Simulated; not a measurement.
**BaCeO3 (Pm-3m): the equilibrium volume**

At what volume is BaCeO3 (Pm-3m) free of pressure? The start comes from a prototype table, not from a measured structure.

Method: DFT PBEsol, scalar-relativistic, plane waves, PAW.

1 further run of the same task is left out (it didn't finish).

**1. Starting point**

The structure is cubic, space group Pm-3m (No. 221). Conventional cell: a = 4.392 Å, b = 4.392 Å, c = 4.392 Å, α = 90.00°, β = 90.00°, γ = 90.00°. Ba (site symmetry m-3m) is surrounded by 12 O at 3.11 Å. Ce (site symmetry m-3m) has 6 O at 2.20 Å as nearest neighbours. Around O (site symmetry 4/mmm) lie 2 Ce at 2.20 Å and 4 Ba at 3.11 Å.

As a file:

```
Ba Ce O
1.0
     4.39154    0.00000    0.00000
     0.00000    4.39154    0.00000
     0.00000    0.00000    4.39154
Ba Ce O
1 1 3
Direct
  0.00000 0.00000 0.00000
  0.50000 0.50000 0.50000
  0.00000 0.50000 0.50000
  0.50000 0.50000 0.00000
  0.50000 0.00000 0.50000
```

**2. At the starting volume (PBEsol, 4×4×4 mesh)**

File input.yaml:

```yaml
crystal:
  lattice:
    - [4.39153935, 0.0, 0.0]
    - [0.0, 4.39153935, 0.0]
    - [0.0, 0.0, 4.39153935]
  atoms:
    - { symbol: Ba, position: [0.0, 0.0, 0.0] }
    - { symbol: Ce, position: [0.5, 0.5, 0.5] }
    - { symbol: O, position: [0.0, 0.5, 0.5] }
    - { symbol: O, position: [0.5, 0.5, 0.0] }
    - { symbol: O, position: [0.5, 0.0, 0.5] }
basis:
  ecutwfc: 420
kpoints:
  mp_grid: { grid: [4, 4, 4] }
hamiltonian:
  xc: pbesol
scf:
  occupations: { method: gaussian, width: 0.1 }
output:
  forces: true
  stress: true
  eigenvalues: true
```

On the command line:

```sh
dft run input.yaml --threads 8 --pin off --max-ram 14336MiB --backend cpu --events-out ev --progress --plain --runs-dir out
```

The program printed, shortened:

```text
Warning: RAYON_NUM_THREADS=8 ignored (pool sized by the plan → 8); use --threads N
band count auto-derived: 30 (N_el = 40.0; filled up to band 20; 25 by the electrons, moments and atoms)
[...]
Pseudopotentials: kind: paw
Pseudopotential: Ba, paw, valence charge 10, recommended cutoff 420 eV (normal), Ba.paw
Pseudopotential: Ce, paw, valence charge 12, recommended cutoff 420 eV (normal), Ce.paw
Pseudopotential: O, paw, valence charge 6, recommended cutoff 420 eV (normal), O.paw
Functional definition: PBEsol
[...]
Crystal: 5 atoms, lattice volume = 84.694 Å³
Basis set: ecut = 420 eV, 1647 PW (Γ), exchange–correlation on 60×60×60 points (8 copies of the dense FFT grid, shifted against one another)
Bands: 30, of which v1, the nominal top of the filled ones, is band 20 counted from 1 (19 counted from 0)
Symmetry: 48 space group operations
Space group: Pm-3m (ITA 221), of the structure as read, at distance tolerance 4.4e-5 Å
k-points: 10 of 64
[...]
SCF iter   1: F=—  HF=-14038.133035 eV  |F-HF|=—  |Δ(HF+E_count)|=         —  Δρ=1.54e-2  dr2=1.84e-1  ethr=1.77e-3  ⟨swp⟩=9.4  Hψ=1640  notcnv=0
[...]
SCF iter   7: F=-14038.094151 eV  HF=-14038.094151 eV  |F-HF|=2.57e-9  |Δ(HF+E_count)|=   1.62e-9  Δρ=2.68e-6  dr2=4.74e-9  ethr=2.50e-10  ⟨swp⟩=4.2  Hψ=943  notcnv=0
[...]
SCF converged after 7 iterations
Free energy (F): -14038.094151 eV
[...]
E sigma→0 (E₀):  -14038.094151 eV
Fermi energy:    10.714865 eV
[...]
--- Forces (eV/Å), atoms counted from 1 ---
  atom   1  Ba    -0.00000000     0.00000000    -0.00000000
  atom   2  Ce     0.00000000     0.00000000     0.00000000
  atom   3  O      0.00000000    -0.00000000     0.00000000
  atom   4  O     -0.00000000    -0.00000000     0.00000000
  atom   5  O      0.00000000    -0.00000000     0.00000000
[...]
--- Stress (GPa, compression-positive) ---
        1.937838      -0.000000       0.000000
        0.000000       1.937838       0.000000
        0.000000       0.000000       1.937838
  P = ⅓ Tr σ = 1.9378 GPa (19.378 kbar)
--- Band table (eV; the first three rows and the last of 10) ---
[...]
```

Wall time 0.68 s (8 threads of Arm Neoverse V1, shared host); peak memory 0.44 GiB.

Result: volume 16.939 Å³/atom, pressure 1.94 GPa, gap on the mesh 2.37 eV.

**3. Relaxing cell and atoms**

input.yaml, as its differences from that of step 2:

```diff
@@ -14,3 +14,3 @@
 kpoints:
-  mp_grid: { grid: [4, 4, 4] }
+  mp_grid: { grid: [6, 6, 6] }
 hamiltonian:
@@ -18,3 +18,3 @@
 scf:
-  occupations: { method: gaussian, width: 0.1 }
+  occupations: { method: gaussian, width: 0.02 }
 output:
@@ -23 +23,6 @@
   eigenvalues: true
+relax:
+  adjacent_minimum: "off"
+  f_tol: 0.005
+  max_steps: 80
+  cell: { stress_tol: 0.05 }
```

On the command line:

```sh
dft run input.yaml --threads 8 --pin off --max-ram 14336MiB --backend cpu --events-out ev --progress --plain --runs-dir out
```

The program printed:

```text
Warning: RAYON_NUM_THREADS=8 ignored (pool sized by the plan → 8); use --threads N
band count auto-derived: 30 (N_el = 40.0; filled up to band 20; 25 by the electrons, moments and atoms)
Engine: dft, aarch64-unknown-linux-gnu
[... 5 set-up lines as earlier in the session ...]
  exchange = pbesol_x
  correlation = pbesol_c
Crystal: 5 atoms, lattice volume = 84.694 Å³
Basis set: ecut = 420 eV, 1647 PW (Γ), exchange–correlation on 60×60×60 points (8 copies of the dense FFT grid, shifted against one another)
Bands: 30, of which v1, the nominal top of the filled ones, is band 20 counted from 1 (19 counted from 0)
[... 2 set-up lines as earlier in the session ...]
k-points: 20 of 216
Non-local potential: Ba, projectors of the file, l = 0: 3, l = 1: 2, l = 2: 2, l = 3: 2
Non-local potential: Ce, projectors of the file, l = 0: 3, l = 1: 2, l = 2: 2, l = 3: 3
Non-local potential: O, projectors of the file, l = 0: 2, l = 1: 2, l = 2: 1
PAW form: soft (Blöchl's): semilocal exchange-correlation on the pseudo side does not see the compensation charge
PAW frozen core: Ba, regenerated for the run's functional, and the local potential with it (the file was generated under x = pbe(κ = 0.804, μ = 0.2195149727645171), c = pbe(β = 0.06672455060314922))
PAW frozen core: Ce, regenerated for the run's functional, and the local potential with it (the file was generated under x = pbe(κ = 0.804, μ = 0.2195149727645171), c = pbe(β = 0.06672455060314922))
PAW frozen core: O, regenerated for the run's functional, and the local potential with it (the file was generated under x = pbe(κ = 0.804, μ = 0.2195149727645171), c = pbe(β = 0.06672455060314922))
PAW one-centre angular grid: Ba, 194 points (default); XC on 64 Gauss nodes
PAW one-centre angular grid: Ce, 590 points (default); XC on 64 Gauss nodes
PAW one-centre angular grid: O, 110 points (default); XC on 64 Gauss nodes
Initial density: superposition of atomic densities (neutral atoms: chi_scale 0, normalization atom), corrected by the library's trained network
Initial wavefunctions: pseudopotential atomic-orbital guess
Functional: x = pbesol(κ = 0.804, μ = 0.12345679012345678), c = pbesol(β = 0.046)
SCF iter   1: F=—  HF=-14038.128331 eV  |F-HF|=—  |Δ(HF+E_count)|=         —  Δρ=1.54e-2  dr2=1.84e-1  ethr=1.77e-3  ⟨swp⟩=8.4  Hψ=3252  notcnv=0
preconditioner: auto → Resta (q_TF=auto, 2.408 Å⁻¹)  ε∞=5.4  [insulator: Δε(μ)=2.255 eV  Ē_g=11.503 eV  σ=0.020 eV  W_gap=1.00  n_scr=18 (ndim 8)  ℏωp=24.2 eV  f_vac=0.003  D(μ)=0.00/eV (n_scr^D=0)  ε∞_Penn≈5.4]
SCF iter   2: F=—  HF=-14038.091347 eV  |F-HF|=—  |Δ(HF+E_count)|=   3.70e-2  Δρ=3.23e-3  dr2=9.75e-3  ethr=4.59e-4  ⟨swp⟩=2.1  Hψ=1072  notcnv=0  defer=61
SCF iter   3: F=—  HF=-14038.090074 eV  |F-HF|=—  |Δ(HF+E_count)|=   1.27e-3  Δρ=1.30e-3  dr2=9.82e-4  ethr=2.44e-5  ⟨swp⟩=2.0  Hψ=1029  notcnv=0  defer=66
SCF iter   4: F=—  HF=-14038.089939 eV  |F-HF|=—  |Δ(HF+E_count)|=   1.34e-4  Δρ=2.05e-4  dr2=2.94e-5  ethr=2.46e-6  ⟨swp⟩=2.2  Hψ=1002  notcnv=0  defer=66
SCF iter   5: F=—  HF=-14038.089736 eV  |F-HF|=—  |Δ(HF+E_count)|=   2.04e-4  Δρ=4.50e-5  dr2=1.41e-6  ethr=7.34e-8  ⟨swp⟩=2.0  Hψ=935  notcnv=0  defer=66
SCF iter   6: F=—  HF=-14038.089736 eV  |F-HF|=—  |Δ(HF+E_count)|=   5.63e-7  Δρ=8.42e-6  dr2=1.37e-7  ethr=2.50e-10  ⟨swp⟩=10.4  Hψ=3164  notcnv=0
SCF iter   7: F=-14038.089736 eV  HF=-14038.089736 eV  |F-HF|=3.27e-9  |Δ(HF+E_count)|=   7.25e-9  Δρ=3.08e-6  dr2=5.78e-9  ethr=2.50e-10  ⟨swp⟩=4.0  Hψ=1884  notcnv=0
SCF 1 converged in 7 iterations: F = -14038.089736 eV  dr2 = 5.78e-9
relax step   1: F+E_penalty+E_count = -14038.08973638 eV  Δ(F+E_penalty+E_count) = +0.000e0 eV  max|allowed force component| = 1.599e-29 eV/Å  Δτ_max = 0.0000 Å  P = +1.943 GPa  Ω = 84.694 Å³  (7 SCF iters, dr2 threshold 1.00e-7 eV, accepted)
Crystal: 5 atoms, lattice volume = 86.938 Å³
Basis set: ecut = 420 eV, 1743 PW (Γ), exchange–correlation on 60×60×60 points (8 copies of the dense FFT grid, shifted against one another)
Initial density: handed on by an earlier stage of this run
Initial wavefunctions: those handed on with the density
iter 1 solved again at ethr=7.32e-6 eV; its pass at ethr=3.10e-3 eV (dr2=2.93e-3 eV) is discarded
SCF iter   1: F=—  HF=-14038.087231 eV  |F-HF|=—  |Δ(HF+E_count)|=         —  Δρ=2.29e-3  dr2=2.99e-3  ethr=7.32e-6  ⟨swp⟩=2.1  Hψ=3584  notcnv=0
preconditioner: auto → Resta (q_TF=auto, 2.397 Å⁻¹)  ε∞=5.4  [insulator: Δε(μ)=2.315 eV  Ē_g=11.415 eV  σ=0.020 eV  W_gap=1.00  n_scr=18 (ndim 8)  ℏωp=23.9 eV  f_vac=0.004  D(μ)=0.00/eV (n_scr^D=0)  ε∞_Penn≈5.4]
SCF iter   2: F=—  HF=-14038.086578 eV  |F-HF|=—  |Δ(HF+E_count)|=   6.53e-4  Δρ=8.78e-4  dr2=5.61e-4  ethr=7.32e-6  ⟨swp⟩=2.1  Hψ=947  notcnv=0
SCF iter   3: F=—  HF=-14038.086456 eV  |F-HF|=—  |Δ(HF+E_count)|=   1.22e-4  Δρ=2.40e-4  dr2=1.01e-4  ethr=1.40e-6  ⟨swp⟩=2.5  Hψ=988  notcnv=0
SCF iter   4: F=—  HF=-14038.086225 eV  |F-HF|=—  |Δ(HF+E_count)|=   2.31e-4  Δρ=9.87e-5  dr2=1.17e-5  ethr=2.53e-7  ⟨swp⟩=2.4  Hψ=929  notcnv=0
iter 5 did not close the SCF: its close was put off for the readings that it lacked (scf_convergence_deferred on its scf_iter line)
SCF iter   5: F=-14038.086226 eV  HF=-14038.086226 eV  |F-HF|=9.54e-8  |Δ(HF+E_count)|=   3.45e-7  Δρ=1.55e-5  dr2=1.88e-7  ethr=2.92e-8  ⟨swp⟩=2.5  Hψ=942  notcnv=0
SCF iter   6: F=-14038.086226 eV  HF=-14038.086226 eV  |F-HF|=4.22e-9  |Δ(HF+E_count)|=   1.14e-7  Δρ=2.71e-6  dr2=6.89e-9  ethr=4.69e-10  ⟨swp⟩=4.2  Hψ=2723  notcnv=0
SCF 2 converged in 6 iterations: F = -14038.086226 eV  dr2 = 6.89e-9
relax step   2: F+E_penalty+E_count = -14038.08622577 eV  Δ(F+E_penalty+E_count) = +3.511e-3 eV  max|allowed force component| = 5.548e-30 eV/Å  Δτ_max = 0.0000 Å  P = -1.409 GPa  Ω = 86.938 Å³  energy of the carried Pulay correction = -6.755e-3 eV  (6 SCF iters, dr2 threshold 5.00e-7 eV, accepted)
Crystal: 5 atoms, lattice volume = 85.981 Å³
iter 1 solved again at ethr=1.42e-6 eV; its pass at ethr=3.10e-3 eV (dr2=5.67e-4 eV) is discarded
SCF iter   1: F=—  HF=-14038.093779 eV  |F-HF|=—  |Δ(HF+E_count)|=         —  Δρ=9.67e-4  dr2=5.12e-4  ethr=1.42e-6  ⟨swp⟩=2.6  Hψ=3226  notcnv=0
preconditioner: auto → Resta (q_TF=auto, 2.402 Å⁻¹)  ε∞=5.4  [insulator: Δε(μ)=2.354 eV  Ē_g=11.485 eV  σ=0.020 eV  W_gap=1.00  n_scr=18 (ndim 8)  ℏωp=24.0 eV  f_vac=0.002  D(μ)=0.00/eV (n_scr^D=0)  ε∞_Penn≈5.4]
SCF iter   2: F=—  HF=-14038.093665 eV  |F-HF|=—  |Δ(HF+E_count)|=   1.13e-4  Δρ=3.70e-4  dr2=9.44e-5  ethr=1.28e-6  ⟨swp⟩=2.7  Hψ=962  notcnv=0
SCF iter   3: F=—  HF=-14038.093427 eV  |F-HF|=—  |Δ(HF+E_count)|=   2.38e-4  Δρ=9.68e-5  dr2=1.65e-5  ethr=2.36e-7  ⟨swp⟩=2.8  Hψ=1037  notcnv=0
SCF iter   4: F=—  HF=-14038.093426 eV  |F-HF|=—  |Δ(HF+E_count)|=   1.37e-6  Δρ=4.05e-5  dr2=1.90e-6  ethr=4.12e-8  ⟨swp⟩=2.5  Hψ=906  notcnv=0
iter 5 did not close the SCF: its close was put off for the readings that it lacked (scf_convergence_deferred on its scf_iter line)
SCF iter   5: F=-14038.093426 eV  HF=-14038.093426 eV  |F-HF|=1.43e-8  |Δ(HF+E_count)|=   2.66e-8  Δρ=5.90e-6  dr2=2.93e-8  ethr=4.76e-9  ⟨swp⟩=2.5  Hψ=946  notcnv=0
SCF iter   6: F=-14038.093426 eV  HF=-14038.093426 eV  |F-HF|=7.75e-10  |Δ(HF+E_count)|=   1.84e-8  Δρ=1.05e-6  dr2=1.08e-9  ethr=7.33e-11  ⟨swp⟩=2.6  Hψ=2140  notcnv=0
SCF 3 converged in 6 iterations: F = -14038.093426 eV  dr2 = 1.08e-9
relax step   3: F+E_penalty+E_count = -14038.09342571 eV  Δ(F+E_penalty+E_count) = -7.200e-3 eV  max|allowed force component| = 5.469e-30 eV/Å  Δτ_max = 0.0000 Å  P = -0.031 GPa  Ω = 85.981 Å³  energy of the carried Pulay correction = -3.895e-3 eV  (6 SCF iters, dr2 threshold 5.00e-7 eV, accepted)
Initial wavefunctions: pseudopotential atomic-orbital guess (no wavefunctions were taken with the density)
iter 1 solved again at ethr=6.28e-7 eV; its pass at ethr=3.10e-3 eV (dr2=2.51e-4 eV) is discarded
SCF iter   1: F=—  HF=-14038.097982 eV  |F-HF|=—  |Δ(HF+E_count)|=         —  Δρ=1.70e-4  dr2=2.89e-6  ethr=6.28e-7  ⟨swp⟩=3.0  Hψ=4826  notcnv=0
preconditioner: auto → Resta (q_TF=auto, 2.402 Å⁻¹)  ε∞=5.4  [insulator: Δε(μ)=2.348 eV  Ē_g=11.482 eV  σ=0.020 eV  W_gap=1.00  n_scr=18 (ndim 8)  ℏωp=24.0 eV  f_vac=0.003  D(μ)=0.00/eV (n_scr^D=0)  ε∞_Penn≈5.4]
SCF iter   2: F=—  HF=-14038.097816 eV  |F-HF|=—  |Δ(HF+E_count)|=   1.66e-4  Δρ=8.10e-5  dr2=4.77e-7  ethr=7.23e-9  ⟨swp⟩=2.0  Hψ=998  notcnv=0
SCF iter   3: F=—  HF=-14038.097831 eV  |F-HF|=—  |Δ(HF+E_count)|=   1.51e-5  Δρ=2.30e-5  dr2=3.71e-8  ethr=1.19e-9  ⟨swp⟩=2.5  Hψ=958  notcnv=0
SCF iter   4: F=—  HF=-14038.097832 eV  |F-HF|=—  |Δ(HF+E_count)|=   1.16e-6  Δρ=7.39e-7  dr2=1.31e-10  ethr=9.28e-11  ⟨swp⟩=2.0  Hψ=896  notcnv=0
iter 5 did not close the SCF: its close was put off for the readings that it lacked (scf_convergence_deferred on its scf_iter line)
SCF iter   5: F=-14038.097832 eV  HF=-14038.097832 eV  |F-HF|=5.46e-12  |Δ(HF+E_count)|=  8.44e-10  Δρ=1.54e-7  dr2=1.21e-11  ethr=1.00e-12  ⟨swp⟩=2.6  Hψ=853  notcnv=0
SCF iter   6: F=-14038.097832 eV  HF=-14038.097832 eV  |F-HF|=3.64e-12  |Δ(HF+E_count)|=  1.82e-11  Δρ=2.68e-8  dr2=7.37e-13  ethr=1.00e-12  ⟨swp⟩=3.0  Hψ=1936  notcnv=0
SCF 4 converged in 6 iterations: F = -14038.097832 eV  dr2 = 7.37e-13
relax step   4: F+E_penalty+E_count = -14038.09783216 eV  Δ(F+E_penalty+E_count) = -4.406e-3 eV  max|allowed force component| = 6.981e-30 eV/Å  Δτ_max = 0.0000 Å  P = +0.049 GPa  Ω = 85.981 Å³  stress off target by 4.86e-2 GPa  SCF on the basis re-selected at this cell (its energy is not comparable with the rows above)  (6 SCF iters)
basis re-selected at this cell: Δ(F+E_penalty+E_count) = -4.406e-3 eV, ΔP = +0.079 GPa vs the last step (what re-selecting the basis moved, of the pressure what is left beyond the Pulay correction that the steps carried, after the strain that the cell walked since its last selection, with what the two solves' SCF thresholds leave and, on support functions, any second-order correction that the steps lacked; it is no measure of the basis error at this ecutwfc). This SCF's stress stands 4.86e-2 GPa from its target on what of the cell is left free (relax.cell.stress_tol is 5.00e-2 GPa) and its largest allowed force component is 6.98e-30 eV/Å (relax.f_tol is 5.00e-3 eV/Å): within both
SCF converged after 6 iterations
Free energy (F): -14038.097832 eV
Harris-Foulkes:  -14038.097832 eV  (|F-HF|=3.64e-12)
Internal energy: -14038.097832 eV  (E = F + TS)
E sigma→0 (E₀):  -14038.097832 eV
Fermi energy:    10.441260 eV
--- Per-component energies (eV) ---
  E_band       = -29.955932
  E_kinetic    = 1081.496795
  E_local      = -1743.051682  (includes V_loc(G=0)·N_el)
  E_nonlocal   = 141.991586
  E_hartree    = 633.723407
  E_xc         = -616.773617
  E_vxc        = -675.421751  (∫ρ·V_xc dr)
  E_paw        = -10977.892951  (= ΣΔE_a)
  E_vpaw       = -102.424885  (= ΣTr[D̂ρ^β])
  E_aug_tail   = 0.007188  (compensation charges beyond the density's cutoff)
  E_ewald      = -2558.082151
  E_core_change = 0.483592  (= ΣΔE_core)
  E_smearing   = -0.000000  (= −TS)
  E_closure    = 0.000000  (closes the sum)
  Σ components = -14038.097832   (vs F -14038.097832, Δ=0.00e0)
--- Forces (eV/Å), atoms counted from 1 ---
  atom   1  Ba    -0.00000000    -0.00000000     0.00000000
  atom   2  Ce     0.00000000    -0.00000000     0.00000000
  atom   3  O      0.00000000    -0.00000000     0.00000000
  atom   4  O     -0.00000000     0.00000000    -0.00000000
  atom   5  O      0.00000000     0.00000000    -0.00000000
  max |Σ_I F_I| component: 4.54e-30 eV/Å
--- Stress (GPa, compression-positive) ---
        0.048644       0.000000       0.000000
        0.000000       0.048644       0.000000
        0.000000       0.000000       0.048644
  P = ⅓ Tr σ = 0.0486 GPa (0.486 kbar)
--- Band table (eV; the first three rows and the last of 20) ---
  k-point 0: bands = ["-22.8432", "-16.9876", "-6.8922", "-6.8922", "-6.5210", "-6.1577", "-6.1577", "-6.1577", "-2.0343", "-2.0343", "-2.0343", "7.7164", "7.7164", "7.7164", "7.8356", "7.8356", "7.8356", "9.2676", "9.2676", "9.2676", "11.6895", "12.1964", "12.1964", "12.1964", "13.0566", "13.0566", "13.0713", "13.0713", "13.0713", "13.2778"]
  k-point 1: bands = ["-22.8354", "-16.9843", "-7.8074", "-6.8887", "-6.6750", "-6.1446", "-6.1446", "-4.8276", "-2.0379", "-2.0379", "-2.0120", "7.5767", "7.5999", "7.5999", "7.6095", "7.7522", "7.7522", "8.6604", "9.2216", "9.2216", "11.6681", "12.0709", "12.0709", "12.1819", "12.6923", "13.0002", "13.0002", "13.4111", "13.4134", "13.4434"]
  k-point 2: bands = ["-22.8196", "-16.9778", "-8.6176", "-6.8816", "-6.7599", "-6.1181", "-6.1181", "-3.2912", "-2.0457", "-2.0457", "-1.9779", "6.9319", "7.3264", "7.4161", "7.4161", "7.5585", "7.5585", "7.5924", "9.1467", "9.1467", "11.6311", "11.9494", "11.9494", "12.1679", "12.3257", "12.9818", "12.9818", "13.8685", "14.1482", "14.1614"]
  k-point 19: bands = ["-22.7512", "-16.9342", "-8.8905", "-8.8905", "-8.8905", "-2.4887", "-2.4887", "-2.4887", "-2.3750", "-2.3750", "-2.3750", "5.8374", "5.8374", "6.4982", "6.4982", "6.4982", "7.2815", "8.7671", "8.7671", "8.7671", "11.6154", "11.7356", "11.7356", "11.7356", "11.7942", "11.7942", "11.7942", "14.6041", "14.6041", "14.6041"]
--- Relaxed structure (3 steps of the walk, 3 accepted, 1 SCFs on fresh bases) ---
  F+E_penalty+E_count = -14038.09783216 eV   max|allowed force component| = 6.981e-30 eV/Å   (the final SCF, on the basis selected at the relaxed cell)
  cell:  # Å, volume = 85.9805 Å³
    - [4.413671877959995, 5.135813185032629e-34, -2.5679065925163148e-34]
    - [5.135813185032629e-34, 4.413671877959995, 0.0]
    - [1.2839532962581572e-34, 0.0, 4.413671877959995]
  atoms:
    - { symbol: Ba, position: [2.4211870569455778e-36, -8.793934122161817e-37, -4.454070529483428e-37] }
    - { symbol: Ce, position: [0.5, 0.5, 0.5] }
    - { symbol: O, position: [1.5075315638289796e-36, 0.5, 0.5] }
    - { symbol: O, position: [0.5, 0.5, 2.3983456696949755e-37] }
    - { symbol: O, position: [0.5, -5.3677260228301775e-37, 0.5] }
```

Run time: 3 s. Hardware: 8 threads of Arm Neoverse V1, shared host; peak memory 0.52 GiB.

Step by step:

```
step  energy from step 1 (meV/atom)  largest force component (eV/Å)  pressure (GPa)  volume (Å³/atom)
   1                            0.0                           0.000            1.94            16.939
   2                            0.7                           0.000           -1.41            17.388
   3                           -0.7                           0.000           -0.03            17.196
   4                           -1.6                           0.000            0.05            17.196
```

Step 1 is the start. Step 4 repeats the geometry before it on a plane-wave basis chosen anew for the final cell, which shifts the energy by -0.9 meV/atom.

Read off: volume 17.196 Å³/atom, pressure 0.05 GPa, gap on the mesh 2.35 eV.

**4. The cell, before and after**

How the cell compares, before and after:

| cell as typed | before | after | change |
| --- | --- | --- | --- |
| a (Å) | 4.392 | 4.414 | +0.5 % |
| b (Å) | 4.392 | 4.414 | +0.5 % |
| c (Å) | 4.392 | 4.414 | +0.5 % |
| volume (Å³/atom) | 16.939 | 17.196 | +1.5 % |
| shortest distance (Å) | 2.196 | 2.207 | +0.5 % |
| space group | Pm-3m | Pm-3m | same |

**5. What came out**

```
         quantity                                                                      value
           volume                                                             17.196 Å³/atom
         pressure                                                                   0.05 GPa
conventional cell  a = 4.414 Å, b = 4.414 Å, c = 4.414 Å, α = 90.00°, β = 90.00°, γ = 90.00°
  gap on the mesh                                                                    2.35 eV
```

In words: Over the 2 runs shown the cell moved from 16.94 to 17.20 Å³/atom, a change of +1.5 %, where the pressure is zero within 0.05 GPa. No U acts on the 4f shell, so its levels can lie too near the Fermi level. Spin–orbit coupling is left out, though the cell holds Ce; it splits the 4f levels.

These are semilocal Kohn-Sham gaps, which aren't the measured quantity. Such gaps usually fall short of the measured ones.
